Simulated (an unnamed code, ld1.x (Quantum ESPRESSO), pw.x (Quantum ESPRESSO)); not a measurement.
## Sn (Z = 50): does the ultrasoft potential hold in the solid?

tin, ultrasoft, made with ld1.x (Quantum ESPRESSO) 7.5 (LDA (PW92), scalar-relativistic). Core [Kr] 4d10, reference 5s2 5p2. Waves: 5s (bound): rcut 1.95, rcutus 2.15 bohr; 5s channel at -0.5 Ry: rcut 1.95, rcutus 2.15 bohr; 5p (bound): rcut 2.15, rcutus 2.75 bohr; 5p channel at 2.2 Ry: rcut 2.15, rcutus 2.75 bohr; 5d channel at 0.35 Ry: rcut 2.05, rcutus 2.25 bohr. Local part: all-electron potential smoothed inside 2.15 bohr (lloc = -1). Core correction: none. Augmentation charge: built from norm-conserving waves at rcut, not smoothed further.

Atomic tests: cutoffs needed: 6 Ry and 10 Ry (the cutoffs (Ry, on a coarse ladder) from which the occupation-weighted sum of valence levels, in a spherical-Bessel basis at the reference potential, stays within 10 and 1 mRy of its value at 400 Ry); ghost test: no extra level below or beside the all-electron valence levels (s, p, d, f tested) (spherical-Bessel basis up to 400 Ry, 20 bohr box); largest excitation error: +291 meV (all-electron minus pseudo) for 5s1 5p0, out of 7 test configurations.

Crystal test: fcc Sn in pw.x 7.5, no spin, 12³ k-points, Fermi–Dirac smearing 0.01 Ry, cutoffs 40/600 Ry. The reference is all-electron LAPW (unnamed code) with the same functional, mesh and smearing; V0 and B0 come from Birch–Murnaghan fits to the pressures at five volumes. Errors are pseudo minus all-electron; Δ is the rms difference of the E(V) curves that follow from these fits, minima aligned, over ±6 % about the mean V0. Mesh and smearing are coarse, so the numbers serve the comparison and aren't converged zero-temperature values; the lattice is a test structure that the element need not adopt.

```json
{"V (Å³/atom)": "24.620", "P all-electron (GPa)": "3.17", "P pseudo (GPa)": "-0.68"}
{"V (Å³/atom)": "25.268", "P all-electron (GPa)": "1.37", "P pseudo (GPa)": "-2.13"}
{"V (Å³/atom)": "25.916", "P all-electron (GPa)": "-0.19", "P pseudo (GPa)": "-3.36"}
{"V (Å³/atom)": "26.564", "P all-electron (GPa)": "-1.53", "P pseudo (GPa)": "-4.42"}
{"V (Å³/atom)": "27.212", "P all-electron (GPa)": "-2.69", "P pseudo (GPa)": "-5.33"}
```

All-electron: a0 = 4.692 Å (V0 = 25.83 Å³/atom), B0 = 58.7 GPa.

Pseudopotential: mean pressure error (GPa): -3.21. The pressure does not cross zero within the volumes sampled, so no fit is given. This is a poor potential for the solid.

**Question.** At the middle volume, how do free energy and pressure move when the wave cutoff is lowered (ecutrho held at 600 Ry)?

**Answer.**

```json
{"cutoff (Ry)": "18", "shift of F (meV/atom)": "+2.1", "shift of P (GPa)": "-0.05"}
{"cutoff (Ry)": "24", "shift of F (meV/atom)": "+1.1", "shift of P (GPa)": "+0.00"}
{"cutoff (Ry)": "32", "shift of F (meV/atom)": "+0.1", "shift of P (GPa)": "-0.01"}
```

Input at the middle volume:

```
&control
  calculation='scf', prefix='x', pseudo_dir='./', outdir='./tmp', tstress=.true., disk_io='low'
/
&system
  ibrav=0, nat=1, ntyp=1, ecutwfc=40, ecutrho=600, nbnd=9,
  occupations='smearing', smearing='fd', degauss=0.01
/
&electrons
  conv_thr=1e-09, mixing_beta=0.4, electron_maxstep=70
/
ATOMIC_SPECIES
Sn 1.0 Sn.UPF
CELL_PARAMETERS angstrom
  0.00000000 2.34879975 2.34879975
  2.34879975 0.00000000 2.34879975
  2.34879975 2.34879975 0.00000000
ATOMIC_POSITIONS crystal
Sn 0.0000 0.0000 0.0000
K_POINTS automatic
12 12 12 0 0 0
```

```bash
pw.x < Sn.scf.in > Sn.scf.out
```

Lines of the output:

```
Message from routine setup:
     using ibrav=0 with symmetry is DISCOURAGED, use correct ibrav instead
     lattice parameter (alat)  =       6.2771  a.u.
     unit-cell volume          =     174.8898 (a.u.)^3
     number of electrons       =         4.00
     number of Kohn-Sham states=            9
     kinetic-energy cutoff     =      40.0000  Ry
     charge density cutoff     =     600.0000  Ry
     scf convergence threshold =      1.0E-09
     Exchange-correlation= PW
     number of k points=    72  Fermi-Dirac smearing, width (Ry)=  0.0100
     iteration #  1     ecut=    40.00 Ry     beta= 0.40
     total energy              =      -7.15088344 Ry
     estimated scf accuracy    <       0.00178067 Ry
     iteration #  2     ecut=    40.00 Ry     beta= 0.40
     total energy              =      -7.15075623 Ry
     estimated scf accuracy    <       0.00056308 Ry
     iteration #  3     ecut=    40.00 Ry     beta= 0.40
     total energy              =      -7.15077758 Ry
     estimated scf accuracy    <       0.00000134 Ry
     iteration #  4     ecut=    40.00 Ry     beta= 0.40
     total energy              =      -7.15077971 Ry
     estimated scf accuracy    <       0.00000004 Ry
     iteration #  5     ecut=    40.00 Ry     beta= 0.40
     total energy              =      -7.15077978 Ry
     estimated scf accuracy    <          8.7E-09 Ry
     iteration #  6     ecut=    40.00 Ry     beta= 0.40
     the Fermi energy is     6.5585 ev
!    total energy              =      -7.15077978 Ry
     estimated scf accuracy    <          2.3E-10 Ry
     smearing contrib. (-TS)   =      -0.00269554 Ry
     The total energy is F=E-TS. E is the sum of the following terms:
     one-electron contribution =       3.13034991 Ry
     hartree contribution      =       0.05244502 Ry
     xc contribution           =      -2.06723890 Ry
     ewald contribution        =      -8.26364027 Ry
     convergence has been achieved in   6 iterations
          total   stress  (Ry/bohr**3)                   (kbar)     P=      -33.64
```

The run at the middle volume (72 k-points, 6 iterations) took about 12 s on one core of a shared host (Neoverse-N1, 64 threads, 124 GiB, load 58).
